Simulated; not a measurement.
Li3BrO (Pm-3m) at 2 levels of theory

One geometry, relaxed with PBE; plane waves with PAW potentials, scalar-relativistic. No spin polarisation. Gaps are the least over mesh and band path; pressure is positive in compression, and isn't given for hybrids.

```cif
data_structure
_symmetry_space_group_name_H-M 'Pm-3m'
_symmetry_Int_Tables_number 221
_cell_length_a 3.9873
_cell_length_b 3.9873
_cell_length_c 3.9873
_cell_angle_alpha 90.000
_cell_angle_beta 90.000
_cell_angle_gamma 90.000
_cell_volume 63.39
loop_
_atom_site_label
_atom_site_type_symbol
_atom_site_symmetry_multiplicity
_atom_site_Wyckoff_symbol
_atom_site_fract_x
_atom_site_fract_y
_atom_site_fract_z
_atom_site_occupancy
Li1 Li 3 c 0.50000 0.00000 0.50000 1
Br1 Br 1 a 0.00000 0.00000 0.00000 1
O1 O 1 b 0.50000 0.50000 0.50000 1
```

```
level  cutoff (eV)  k mesh  gap (eV)  pressure (GPa)
  PBE          420   6×6×6      4.40             0.0
```

What comes out on the same cell with HSE06?

| level | cutoff (eV) | k mesh | gap (eV) | pressure (GPa) |
| --- | --- | --- | --- | --- |
| HSE06 | 420 | 4×4×4 | 5.85 | - |

The cell was reached from a generator's guess, though it ends in a space group that the Crystallography Open Database lists for this formula.

Wall time of the runs with 5 atoms in the input, where recorded: PBE cell relaxation, 3 s; PBE single point, 29 s; HSE06 single point, 99 s. They ran on one thread of AMD EPYC 9R45 (Zen 5). This isn't a like-for-like benchmark. The hosts were shared, so the times are rough. The program was a development build.
